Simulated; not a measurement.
## Calculated with an electronic-structure code: InAgSe₂, relaxation

Launch command:

```bash
dft run input.yaml --threads 2 --pin off --max-ram 2560MiB --backend cpu --events-out ev --progress --plain --runs-dir out
```

input.yaml:

```yaml
crystal:
  lattice:
    - [0.0, 6.152514, 0.0]
    - [6.152514, 0.0, 0.0]
    - [3.076257, 3.076257, -6.0315]
  atoms:
    - { symbol: Se, position: [0.375, 0.375, 0.75] }
    - { symbol: Se, position: [0.625, 0.125, 0.25] }
    - { symbol: Se, position: [0.875, 0.875, 0.75] }
    - { symbol: Se, position: [0.125, 0.625, 0.25] }
    - { symbol: In, position: [0.5, 0.5, 0.0] }
    - { symbol: In, position: [0.25, 0.75, 0.5] }
    - { symbol: Ag, position: [0.0, 0.0, 0.0] }
    - { symbol: Ag, position: [0.75, 0.25, 0.5] }
  symmetry: { tolerance: 0.0003 }
kpoints:
  mp_grid: { grid: [6, 6, 6], shift: [0, 0, 0] }
magnetization:
  spin_polarized: false
scf:
  occupations: { method: fermi_dirac, width: 0.078 }
  lower_state_search: "off"
hamiltonian:
  pseudopotentials: { kind: paw }
  xc: pbe
basis:
  ecutwfc: 420
  fft_grid_basis: typed
relax:
  max_steps: 40
  cell: { p_target: 0.0 }
output:
  forces: true
  stress: true
  eigenvalues: true
  bader: true
  populations: true
  elf: true
  write_potential: true
  volumetric_format: npy
  dos:
    e_range: [-12, 8]
    de: 0.05
    projected: { site_lists: { Ag: [Ag], In: [In], Se: [Se] } }
checkpoint:
  read: saved_state
```

Origin of the cell: a known structure type with other elements, at an estimated volume, so it need not be a known compound.

The saved state is a converged single point of the same cell.

Steps («new basis» is an SCF on plane waves selected anew at the same cell):

| step | ΔF (meV/atom) | max force component (eV/Å) | P (GPa) | volume (Å³) | SCF iterations | step was |
| --- | --- | --- | --- | --- | --- | --- |
| 1 | 0.0 | 0.127 | 0.57 | 228.31 | 7 | accepted |
| 2 | -1.3 | 0.025 | -0.09 | 232.18 | 6 | accepted |
| 3 | -1.4 | 0.002 | -0.02 | 231.70 | 5 | accepted |
| 4 | -1.4 | 0.002 | -0.02 | 231.70 | 8 | new basis |

Step 1, with forces in eV/Å:

```xyz
8
Lattice="0.000 6.153 0.000 6.153 0.000 0.000 3.076 3.076 -6.032" Properties=species:S:1:pos:R:3:forces:R:3 pbc="T T T" step=1
Se    4.614    4.614   -4.524    0.127    0.000    0.000
Se    1.538    4.614   -1.508    0.000   -0.127    0.000
Se    7.691    7.691   -4.524   -0.127    0.000    0.000
Se    4.614    1.538   -1.508    0.000    0.127    0.000
In    3.076    3.076    0.000    0.000    0.000    0.000
In    6.153    3.076   -3.016    0.000    0.000    0.000
Ag    0.000    0.000    0.000    0.000    0.000    0.000
Ag    3.076    6.153   -3.016    0.000    0.000    0.000
```

Step 2, with forces in eV/Å:

```xyz
8
Lattice="0.000 6.187 0.000 6.187 0.000 0.000 3.094 3.094 -6.065" Properties=species:S:1:pos:R:3:forces:R:3 pbc="T T T" step=2
Se    4.667    4.640   -4.549   -0.025    0.000    0.000
Se    1.547    4.613   -1.516    0.000    0.025    0.000
Se    7.707    7.734   -4.549    0.025    0.000    0.000
Se    4.640    1.574   -1.516    0.000   -0.025    0.000
In    3.094    3.094    0.000    0.000    0.000    0.000
In    6.187    3.094   -3.033    0.000    0.000    0.000
Ag    0.000    0.000    0.000    0.000    0.000    0.000
Ag    3.094    6.187   -3.033    0.000    0.000    0.000
```

Step 4, with forces in eV/Å:

```xyz
8
Lattice="0.000 6.188 0.000 6.188 0.000 0.000 3.094 3.094 -6.051" Properties=species:S:1:pos:R:3:forces:R:3 pbc="T T T" step=4
Se    4.664    4.641   -4.538    0.002    0.000    0.000
Se    1.547    4.619   -1.513    0.000   -0.002    0.000
Se    7.713    7.735   -4.538   -0.002    0.000    0.000
Se    4.641    1.570   -1.513    0.000    0.002    0.000
In    3.094    3.094    0.000    0.000    0.000    0.000
In    6.188    3.094   -3.025    0.000    0.000    0.000
Ag    0.000    0.000    0.000    0.000    0.000    0.000
Ag    3.094    6.188   -3.025    0.000    0.000    0.000
```

| Property | Result |
| --- | --- |
| Free energy lowered by | 1.4 meV/atom |
| Volume change | 1.48 % |
| Final pressure | -0.02 GPa |
| Relaxation steps listed | 4 |
| Formation energy (elements under the same functional, gases as molecules, uncorrected) | -0.424 eV/atom |

Caveats: the relaxation held the start's symmetry, so the end may be a saddle point.

The run took 310 s of wall time on 2 CPU thread(s) of a shared host, from a saved density.
